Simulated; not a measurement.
**Orderings of AlIn₇ on the fcc lattice**

All numbers below come from DFT PBE, scalar-relativistic, plane waves, PAW. All cells share a 420 eV cutoff and Γ-centred k meshes spaced about 0.3 Å⁻¹ or finer (0.25 for metals, 2π included). No spin polarisation.

All energies are static (0 K, no zero-point motion). Each row is a relaxed arrangement of Al and In on shared sites of the fcc type. The column n gives the unlike atoms among the 12 nearest shared sites, averaged over those sites; energies count from the lowest row.

```json
{"row": "1", "space group": "P4/nmm (No. 129)", "source": "invented", "atoms": "16", "n (of 12)": "1.00", "V (Å³/atom)": "26.13", "gap on mesh (eV)": "0", "ΔE (meV/atom)": "0.0"}
{"row": "2", "space group": "P4/mmm (No. 123)", "source": "invented", "atoms": "8", "n (of 12)": "2.00", "V (Å³/atom)": "26.28", "gap on mesh (eV)": "0", "ΔE (meV/atom)": "?"}
{"row": "3", "space group": "Fm-3m (No. 225)", "source": "invented", "atoms": "8", "n (of 12)": "3.00", "V (Å³/atom)": "26.28", "gap on mesh (eV)": "0", "ΔE (meV/atom)": "38.5"}
```

The cell of row 2:

```
Al In
1.0
     3.23462    0.00000    0.00000
     0.00000    3.23462    0.00000
     0.00000    0.00000   20.09482
Al In
1 7
Direct
  0.00000 0.00000 0.00000
  0.50000 0.50000 0.37026
  0.00000 0.00000 0.50000
  0.50000 0.50000 0.62974
  0.50000 0.50000 0.89249
  0.00000 0.00000 0.76089
  0.50000 0.50000 0.10751
  0.00000 0.00000 0.23911
```

**Question.** Take rows 1 and 3 to fix a model with nearest pairs alone, and estimate the missing value.

**Answer.** The slope is (38.5 − 0.0)/(3.00 − 1.00) = 19.2 meV/atom for each unlike neighbour. At n = 2.00 that gives 0.0 + (19.2) × (2.00 − 1.00) = 19.2 meV/atom. The computed value is 18.8 meV/atom, so the model is off by +0.4. For this one row the model comes near; strain from unlike sizes and farther pairs are left out.

The k mesh leaves some 4 meV/atom of noise in the energy of each metallic cell. The best arrangement computed on the hcp type lies 27 meV/atom higher than the lowest row. The one arrangement computed on the bcc type lies 54 meV/atom higher than the lowest row. Only small cells were tried; in real samples the shared sites are often disordered. Some candidate types were left out of the draw beforehand, so a known form may be missing.

Run times: 12 of the runs behind this (PBE cell relaxation; inputs of 8 to 16 atoms) took 31 s to 20 min of wall time each (median 1.9 min), on one thread of AMD EPYC (Zen 3). Launch command: `dft run input.yaml --threads 1 --pin off --max-ram 2560MiB --backend cpu --events-out ev --progress --plain --runs-dir out`. The hosts were shared with other jobs. The program was a development build.
